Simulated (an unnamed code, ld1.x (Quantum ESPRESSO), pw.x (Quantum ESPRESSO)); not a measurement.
From atom to crystal: PAW potential for W (Z = 74)

W (Z = 74), PAW, made with ld1.x (Quantum ESPRESSO) 7.5 (LDA (PW92), scalar-relativistic). Core [Kr] 4d10 4f14, reference 5s2 5p6 5d4 6s2 6p0. Waves: 5s (bound): rcut 1.35, rcutus 1.80 bohr; 6s (bound): rcut 1.35, rcutus 1.80 bohr; 5p (bound): rcut 1.65, rcutus 2.20 bohr; 6p (bound, empty): rcut 1.65, rcutus 2.20 bohr; 5d (bound): rcut 1.85, rcutus 2.05 bohr; 5d channel at 2.65 Ry: rcut 1.85, rcutus 2.05 bohr. Local part: all-electron potential smoothed inside 1.65 bohr (lloc = -1). Core correction: Bessel-smoothed model core inside 1.10 bohr. Augmentation charge: BESSEL, radius 1.35 bohr.

Atomic tests: configuration tests: test run stopped at test 4 of 9 (negative rho); lowest eigenvalue of the overlap operator: -0.29 (p channel); it is negative, so in a basis up to 400 Ry S is not positive definite.

Crystal test: sc W in pw.x 7.5, no spin, 13³ k-points, Fermi–Dirac smearing 0.01 Ry, cutoffs 45/360 Ry. The lattice is a test structure that the element need not adopt, and mesh and smearing are coarse.

pw.x input:

```
&control
  calculation='scf', prefix='x', pseudo_dir='./', outdir='./tmp', tstress=.true., disk_io='low'
/
&system
  ibrav=0, nat=1, ntyp=1, ecutwfc=45, ecutrho=360, nbnd=15,
  occupations='smearing', smearing='fd', degauss=0.01
/
&electrons
  conv_thr=1e-09, mixing_beta=0.4, electron_maxstep=70
/
ATOMIC_SPECIES
W 1.0 W.UPF
CELL_PARAMETERS angstrom
  2.59817426 0.00000000 0.00000000
  0.00000000 2.59817426 0.00000000
  0.00000000 0.00000000 2.59817426
ATOMIC_POSITIONS crystal
W 0.0000 0.0000 0.0000
K_POINTS automatic
13 13 13 0 0 0
```

```bash
pw.x < W.scf.in > W.scf.out
```

How does the run end?

Failed (cdiaghg: S matrix not positive definite). The atomic test gives a lowest overlap eigenvalue of -0.29 in the p channel. The ghost test of this file was not conclusive. Its overlap operator is not positive definite. Atomic configuration tests: test run stopped at test 4 of 9 (negative rho). The log shows:

```
Message from routine setup:
     using ibrav=0 with symmetry is DISCOURAGED, use correct ibrav instead
     lattice parameter (alat)  =       4.9098  a.u.
     unit-cell volume          =     118.3590 (a.u.)^3
     number of electrons       =        14.00
     number of Kohn-Sham states=           15
     kinetic-energy cutoff     =      45.0000  Ry
     charge density cutoff     =     360.0000  Ry
     scf convergence threshold =      1.0E-09
     Exchange-correlation= SLA  PW   NOGX NOGC
     number of k points=    84  Fermi-Dirac smearing, width (Ry)=  0.0100
     iteration #  1     ecut=    45.00 Ry     beta= 0.40
     Error in routine cdiaghg (47):
     S matrix not positive definite
```
